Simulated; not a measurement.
# YB2C2: the cost of one run

Program: an electronic-structure code. Level of theory: DFT PBEsol, scalar-relativistic, plane waves, PAW. These are calculated values, not measurements.

6 further runs of the same task are left out: 1 that didn't finish, 5 set aside as unsound or not needed.

## 1. The structure to begin with

It takes space group P4/mbm (No. 127, tetragonal). Conventional cell: a = 5.334 Å, b = 5.334 Å, c = 3.587 Å, α = 90.00°, β = 90.00°, γ = 90.00°. Around Y (site symmetry 4/m) lie 8 C at 2.69 Å and 8 B at 2.74 Å. B (site symmetry m2m) is surrounded by 3 C at 1.52 to 1.60 Å. C (site symmetry m2m) has 3 B at 1.52 to 1.60 Å as nearest neighbours.

Structure file:

```
CELL_PARAMETERS angstrom
5.33412 0.00000 0.00000
0.00000 5.33412 0.00000
0.00000 0.00000 3.58657
ATOMIC_POSITIONS crystal
Y 0.50000 0.50000 0.00000
Y 0.00000 0.00000 0.00000
B 0.86361 0.36361 0.50000
B 0.13639 0.63639 0.50000
B 0.36361 0.13639 0.50000
B 0.63639 0.86361 0.50000
C 0.66220 0.16220 0.50000
C 0.33780 0.83780 0.50000
C 0.16220 0.33780 0.50000
C 0.83780 0.66220 0.50000
```

This is candidate A: structure listed in a database for this formula (P4/mbm, No. 127).

(A quick probe on a coarse mesh, which set the mesh and smearing, is not shown.)

## 3. The relaxation (candidate A)

The input, input.yaml:

```yaml
crystal:
  lattice:
    - [5.33412396, 0.0, 0.0]
    - [0.0, 5.33412396, 0.0]
    - [0.0, 0.0, 3.58657163]
  atoms:
    - { symbol: "Y", position: [0.5, 0.5, 0.0] }
    - { symbol: "Y", position: [0.0, 0.0, 0.0] }
    - { symbol: B, position: [0.86360534, 0.36360534, 0.5] }
    - { symbol: B, position: [0.13639466, 0.63639466, 0.5] }
    - { symbol: B, position: [0.36360534, 0.13639466, 0.5] }
    - { symbol: B, position: [0.63639466, 0.86360534, 0.5] }
    - { symbol: C, position: [0.66220453, 0.16220453, 0.5] }
    - { symbol: C, position: [0.33779547, 0.83779547, 0.5] }
    - { symbol: C, position: [0.16220453, 0.33779547, 0.5] }
    - { symbol: C, position: [0.83779547, 0.66220453, 0.5] }
basis:
  ecutwfc: 420
kpoints:
  mp_grid: { grid: [8, 8, 10] }
hamiltonian:
  xc: pbesol
scf:
  occupations: { method: gaussian, width: 0.1 }
output:
  forces: true
  stress: true
  eigenvalues: true
relax:
  adjacent_minimum: "off"
  f_tol: 0.01
  max_steps: 80
  cell: { stress_tol: 0.05 }
```

Command:

```
$ dft run input.yaml --threads 1 --pin off --max-ram 2560MiB --backend cpu --events-out ev --progress --plain --runs-dir out
```

What time and memory should one allow on 1 thread of Arm Neoverse V2, shared host?

About 3.1 min, with a peak of 0.53 GiB.
